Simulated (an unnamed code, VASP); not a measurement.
# CrO2 in VASP and in the unnamed code

INCAR

```
SYSTEM = CrO2
PREC = Accurate
ENCUT = 520
EDIFF = 1E-6
ISMEAR = -1
SIGMA = 0.1
LREAL = .FALSE.
LASPH = .TRUE.
NELM = 100
ALGO = Fast
ISIF = 2
LWAVE = .FALSE.
LCHARG = .TRUE.
GGA = PS
LELF = .TRUE.
LVHAR = .TRUE.
NBANDS = 33
```

Contents of KPOINTS:

```
Automatic mesh
0
G
  8 8 11
  0 0 0
```

File POSCAR:

```
CrO2
1.0
    4.4363400000      0.0000000000      0.0000000000
    0.0000000000      4.4363400000      0.0000000000
    0.0000000000      0.0000000000      3.1386490000
Cr O
2 4
Direct
    0.0000000000      0.0000000000      0.0000000000
    0.5000000000      0.5000000000      0.5000000000
    0.3081000000      0.3081000000      0.0000000000
    0.1919000000      0.8081000000      0.5000000000
    0.6919000000      0.6919000000      0.0000000000
    0.8081000000      0.1919000000      0.5000000000
```

Input for the unnamed code:

```yaml
crystal:
  lattice:
    - [4.43634, 0.0, 0.0]
    - [0.0, 4.43634, 0.0]
    - [0.0, 0.0, 3.138649]
  atoms:
    - { symbol: Cr, position: [0.0, 0.0, 0.0] }
    - { symbol: Cr, position: [0.5, 0.5, 0.5] }
    - { symbol: O, position: [0.3081, 0.3081, 0.0] }
    - { symbol: O, position: [0.1919, 0.8081, 0.5] }
    - { symbol: O, position: [0.6919, 0.6919, 0.0] }
    - { symbol: O, position: [0.8081, 0.1919, 0.5] }
  symmetry: { tolerance: 0.0003 }
kpoints:
  mp_grid: { grid: [8, 8, 11], shift: [0, 0, 0] }
  band_path:
    path:
      - [0.0, 0.0, 0.0]
      - [0.0, 0.5, 0.0]
      - [0.5, 0.5, 0.0]
      - [0.0, 0.0, 0.0]
      - [0.0, 0.0, 0.5]
      - [0.0, 0.5, 0.5]
      - [0.5, 0.5, 0.5]
      - [0.0, 0.0, 0.5]
      - [0.0, 0.5, 0.0]
      - [0.0, 0.5, 0.5]
      - [0.5, 0.5, 0.0]
    npoints: 6
magnetization:
  spin_polarized: false
scf:
  occupations: { method: fermi_dirac }
  lower_state_search: "off"
  max_iter: 200
hamiltonian:
  pseudopotentials: { kind: paw }
  xc: pbesol
basis:
  ecutwfc: 420
  fft_grid_basis: typed
output:
  forces: true
  stress: true
  eigenvalues: true
  bader: true
  populations: true
  elf: true
  write_potential: true
  volumetric_format: npy
  dos:
    e_range: [-12, 8]
    de: 0.05
    projected: { site_lists: { Cr: [Cr], O: [O] } }
checkpoint:
  read: saved_state
```

Alike in both runs: task single point; functional PBEsol; k mesh 8 × 8 × 11; no spin polarisation.

|  | VASP | unnamed code |
| --- | --- | --- |
| version | VASP 6.6.1 | unnamed code |
| potentials or method | VASP PAW PBE potentials, release 64 (Cr_pv, O) | PAW plane waves |
| plane-wave cutoff (eV) | 520 | 420 |
| occupations | fermi-dirac, width 0.1 eV | fermi-dirac |
| valence electrons in the cell | 48 | 52 |

```csv
,VASP,unnamed code,unnamed code less VASP
pressure (GPa),-27.2,-27.6,-0.39
largest component of the traceless stress (GPa),17.05,17.24,+0.187
rms of the force components (eV/Å),0.072,0.072,+0.0001
```

Atom by atom the forces differ by 0.000 eV/Å (rms over components). The two sets of potentials don't hold the same shells in valence.

Caveats: so large a pressure means that the cell lies far from this level's equilibrium, or that cutoff or potentials fall short (VASP); the potentials were made for another functional, which shifts forces and pressure (VASP); the run has no spin polarisation; semilocal functionals often make such compounds metallic where correlation or magnetic order opens a gap, which also shifts bond lengths. Spin polarisation is off, so any magnetic state and its effect on volume and gap are missing. With open d or f shells a metallic result of PBEsol can be an artefact of self-interaction; +U or a hybrid may open a gap.
